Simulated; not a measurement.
**ThPd2Ge2 (ThCr2Si2 type): zero-pressure volume and bulk modulus with BLYP**

One table from this session's results is given with a row withheld; the runs are named, their logs left out.

Computed with an electronic-structure code (DFT BLYP, scalar-relativistic, plane waves, PAW, unless a step's input says otherwise).

13 further runs of the same task are left out: 13 set aside as unsound or not needed.

## The starting structure

Symmetry: I4/mmm, No. 139, tetragonal system. Conventional cell: a = 4.292 Å, b = 4.292 Å, c = 10.119 Å, α = 90.00°, β = 90.00°, γ = 90.00°. Around Th (site symmetry 4/mmm) lie 8 Ge at 3.27 Å and 8 Pd at 3.32 Å. Pd (site symmetry -4m2) has 4 Ge at 2.51 Å as nearest neighbours. Ge (site symmetry 4mm) has 1 Ge at 2.44 Å and 4 Pd at 2.51 Å as nearest neighbours.

Coordinates:

```
CELL_PARAMETERS angstrom
-2.14586 2.14586 5.05973
2.14586 -2.14586 5.05973
2.14586 2.14586 -5.05973
ATOMIC_POSITIONS crystal
Th 0.00000 0.00000 0.00000
Pd 0.75000 0.25000 0.50000
Pd 0.25000 0.75000 0.50000
Ge 0.37933 0.37933 0.00000
Ge 0.62067 0.62067 0.00000
```

An earlier run on this cell at PBE gave 4.44 GPa at 18.639 Å³/atom (8×8×8 mesh), no gap. The cell is compressed at this level.

Set-up of the first run:

The input, input.yaml:

```yaml
crystal:
  lattice:
    - [-2.1458601903, 2.1458601903, 5.0597312015]
    - [2.1458601903, -2.1458601903, 5.0597312015]
    - [2.1458601903, 2.1458601903, -5.0597312015]
  atoms:
    - { symbol: Th, position: [0.0, 0.0, 0.0] }
    - { symbol: Pd, position: [0.75, 0.25, 0.5] }
    - { symbol: Pd, position: [0.25, 0.75, 0.5] }
    - { symbol: Ge, position: [0.3793300489, 0.3793300489, 0.0] }
    - { symbol: Ge, position: [0.6206699511, 0.6206699511, 0.0] }
basis:
  ecutwfc: 420
  ecutrho_ratio: 4
kpoints:
  mp_grid: { grid: [8, 8, 8] }
hamiltonian:
  xc: blyp
scf:
  occupations: { method: gaussian, width: 0.05 }
output:
  forces: true
  stress: true
  eigenvalues: true
relax:
  f_tol: 0.02
  max_steps: 40
  cell: { stress_tol: 0.2, fix: [volume] }
```

Command:

```console
> dft run input.yaml --threads 8 --pin off --max-ram 12288MiB --backend cpu --events-out ev --progress --plain --runs-dir out
```

Among the steps run: At the given cell; Stepping to 20.113 Å³/atom; Stepping to 20.378 Å³/atom; Volume × 0.98 of the new zero; Volume × 1.02 of the new zero; Volume × 0.96 of the new zero; Volume × 1.04 of the new zero.

One table of the session follows, with a row left open; its other results are not shown here.

It belongs to the step «Energy and pressure against volume». 

| volume (Å³/atom) | energy (meV/atom) | pressure (GPa) |
| --- | --- | --- |
| 19.563 | 11.75 | 4.81 |
| 19.971 | 2.84 | 2.28 |
| 20.378 | 0.00 | 0.02 |
| 20.786 | ? | ? |
| 21.193 | 9.84 | -3.75 |

**Question.** Estimate the row for volume (Å³/atom) = 20.786.

Worked estimate for «energy (meV/atom)». A straight line through the neighbours (20.378, 0.00) and (21.193, 9.84) gives 0.00 + (9.84 − 0.00) × (20.786 − 20.378) / (21.193 − 20.378) = 4.93; a parabola fitted to 3 rows on both sides gives 2.34.

As computed: energy (meV/atom): 2.53; pressure (GPa): -1.96. In «energy (meV/atom)» the line misses by +2.40 and the parabola by -0.19.

Wall time of the runs with 5 atoms in the input, where recorded: BLYP fixed-volume relaxation (7 runs), 5.8 to 7.8 s each; PBE fixed-volume relaxation, 11 s. They ran on 8 threads of Arm Neoverse V2. The times give a sense of scale, and aren't a controlled comparison. The hosts were shared with other jobs. The program was a development build.
